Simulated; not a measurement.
**YN (rocksalt) under strain**

YN built on the rocksalt prototype, relaxed with r2SCAN. Space group Fm-3m (No. 225), cubic; conventional cell a = 4.896 Å, 14.67 Å³ an atom. Around Y lie 6 N at 2.45 Å; around N lie 6 Y at 2.45 Å.

The axes x, y and z are those of this cell:
```yaml
crystal:
  lattice:
    - [0.00000, 2.44805, 2.44805]
    - [2.44805, 0.00000, 2.44805]
    - [2.44805, 2.44805, 0.00000]
  atoms:
    - { symbol: Y, position: [0.00000, 0.00000, 0.00000] }
    - { symbol: N, position: [0.50000, 0.50000, 0.50000] }
```

Unstrained: With r2SCAN the valence top lies at Γ and the conduction bottom at X, 0.582 eV higher; the smallest vertical gap, at X, is 0.983 eV. With HSE06 the valence top lies at Γ and the conduction bottom at X, 1.094 eV higher; the smallest vertical gap, at X, is 1.561 eV. Meshes: r2SCAN 10×10×10, HSE06 6×6×6. Strains are changes of length per length. After each strain the atoms were relaxed again with r2SCAN within the symmetry that the strain leaves, so tilts or polar shifts that break it weren't tested; points keep the names that they have in the unstrained zone. The values are computed, spin-unpolarised, and not measurements.

Changes of the least gap in eV (an overlap counts as a negative gap):

| strain | volume change (%) | space group | r2SCAN | HSE06 | energy rise, r2SCAN (meV/atom) |
| --- | --- | --- | --- | --- | --- |
| uniaxial +2.5 % along z | +2.5 | I4/mmm | -0.013 | 0.000 | 8.7 |
| epitaxial +4.0 % in the xy plane, free normal strain -1.90 % | +6.1 | I4/mmm | -0.176 | -0.123 | 47.4 |
| epitaxial -2.5 % in the plane normal to [111], free normal strain +1.20 % | -3.8 | R-3m | -0.140 | -0.142 | 23.1 |
| isotropic +2.0 % on every length | +6.1 | Fm-3m | +0.090 | +0.092 | 26.4 |
| uniaxial -4.0 % along [111] | -4.0 | R-3m | -0.202 | -0.206 | 25.7 |

Uniaxial +2.5 % along z, other directions held. HSE06: the gap goes from 1.094 to 1.094 eV (0.000 eV); with r2SCAN the top three valence levels at Γ, degenerate before, become 2+1 from the top over 93 meV. Stress change with r2SCAN, compression positive: xx -2.06, yy -2.06, zz -7.19 GPa.

Epitaxial +4.0 % in the xy plane, free normal strain -1.90 %. HSE06: the gap goes from 1.094 to 0.971 eV (-0.123 eV); the X points, equivalent before, split by 185 meV, and the conduction bottom lies at those like (1/2, 1/2, 0); with r2SCAN the top three valence levels at Γ, degenerate before, become 1+2 from the top over 226 meV. Stress change with r2SCAN, compression positive: xx -11.66, yy -11.66, zz +0.02 GPa.

Epitaxial -2.5 % in the plane normal to [111], free normal strain +1.20 %. HSE06: the gap goes from 1.094 to 0.952 eV (-0.142 eV); with r2SCAN the top three valence levels at Γ, degenerate before, become 2+1 from the top over 174 meV. Stress change with r2SCAN, compression positive: xx +7.03, yy +7.03, zz +7.03, xy -3.51, xz -3.51, yz -3.51 GPa.

Isotropic +2.0 % on every length. HSE06: the gap goes from 1.094 to 1.186 eV (+0.092 eV). Stress change with r2SCAN, compression positive: xx -8.89, yy -8.89, zz -8.89 GPa. For HSE06, dE_g/d ln V = 1.5 eV over this step.

Uniaxial -4.0 % along [111], other directions held. HSE06: the gap goes from 1.094 to 0.888 eV (-0.206 eV); with r2SCAN the top three valence levels at Γ, degenerate before, become 1+2 from the top over 174 meV. Stress change with r2SCAN, compression positive: xx +7.43, yy +7.43, zz +7.43, xy +3.40, xz +3.40, yz +3.40 GPa.

The meshes of the hybrids are coarse, so their gaps aren't converged to the digits shown.

The splittings at Γ are without spin-orbit coupling, which regroups them where it is of like size or larger.

Wall-clock times with 2 atoms in the input: r2SCAN single point (6 runs), 2.4 to 4.5 s each; HSE06 single point (6 runs), 30 to 35 s each. They ran on 2 threads of Arm Neoverse V1. Launch command: `dft run input.yaml --threads 2 --pin off --max-ram 2211MiB --backend cpu --events-out ev --progress --plain --runs-dir out`. The times give a sense of scale, and aren't a controlled comparison. The hosts were shared, so the times are rough. The program was a development build.
